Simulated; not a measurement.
# ThTe (CsCl type): other levels of theory at one geometry

The task here is to estimate one member of a computed series from the others.

Method: DFT at several levels, plane waves, PAW.

## The structure to begin with

Symmetry: Pm-3m, No. 221, cubic system. Conventional cell: a = 3.850 Å, b = 3.850 Å, c = 3.850 Å, α = 90.00°, β = 90.00°, γ = 90.00°. Th (site symmetry m-3m) has 8 Te at 3.33 Å as nearest neighbours. Around Te (site symmetry m-3m) lie 8 Th at 3.33 Å.

As a file:

```
CELL_PARAMETERS angstrom
3.85034 0.00000 0.00000
0.00000 3.85034 0.00000
0.00000 0.00000 3.85034
ATOMIC_POSITIONS crystal
Th 0.00000 0.00000 0.00000
Te 0.50000 0.50000 0.50000
```

This cell comes from an earlier session at PBE: 28.541 Å³/atom at 0.01 GPa, on a 10×10×10 mesh, no gap.

Levels to run: PBE+SOC; r²SCAN; PBEsol; LDA; HSE06. Hardware: 2 threads of an x86-64 CPU, shared host.

Set-up of the first run:

File input.yaml:

```yaml
crystal:
  lattice:
    - [3.8503425816, 0.0, 0.0]
    - [0.0, 3.8503425816, 0.0]
    - [0.0, 0.0, 3.8503425816]
  atoms:
    - { symbol: Th, position: [0.0, 0.0, 0.0] }
    - { symbol: Te, position: [0.5, 0.5, 0.5] }
basis:
  ecutwfc: 420
  ecutrho_ratio: 4
kpoints:
  mp_grid: { grid: [10, 10, 10] }
hamiltonian:
  xc: pbe
scf:
  occupations: { method: gaussian, width: 0.05 }
output:
  forces: true
  stress: true
  eigenvalues: true
  populations: true
  hubbard: { sites: [{ species: Th, l: f }] }
  dos: { projected: true, de: 0.02 }
magnetization:
  noncollinear: true
  spin_orbit: true
```

Steps of the session up to this table: PBE+SOC; r²SCAN; PBEsol; LDA; HSE06.

One of the session's tables, all rows but one given; the rest of the session is left out.

| level | pressure (GPa) |
| --- | --- |
| PBE | 0.0 |
| LDA | -5.1 |
| PBEsol | -3.6 |
| PBE+SOC | 0.0 |
| r²SCAN | 0.8 |
| HSE06 | ? |

Q: Estimate the row for HSE06 from the others.

**Answer.** pressure (GPa): -1.3. In the column «pressure (GPa)» it lies between PBEsol (-3.6) and PBE (0.0).

The pressure runs from -5.1 GPa (LDA) to 0.8 GPa (r²SCAN); a negative pressure means that level wants a smaller cell, a positive one a larger cell. Total energies of different levels have different zeros and can't be compared.

Caveats from the session: Warnings in the runs' records: filled band counts differ across k points, stress scf threshold loose, stress exchange threshold loose.

Wall times with 2 atoms in the input: LDA single point, 1.1 s; PBEsol single point, 1.2 s; r2SCAN single point, 2.5 s; PBE single point with spin-orbit coupling, 6 s; PBE single point, 7.9 s; HSE06 single point, 29 s. They ran on 2 threads (processor not recorded). Launch command: `dft run input.yaml --threads 2 --pin off --max-ram 2662MiB --backend cpu --events-out ev --progress --plain --runs-dir out`. Each time covers all that its run computed. The program was a development build.
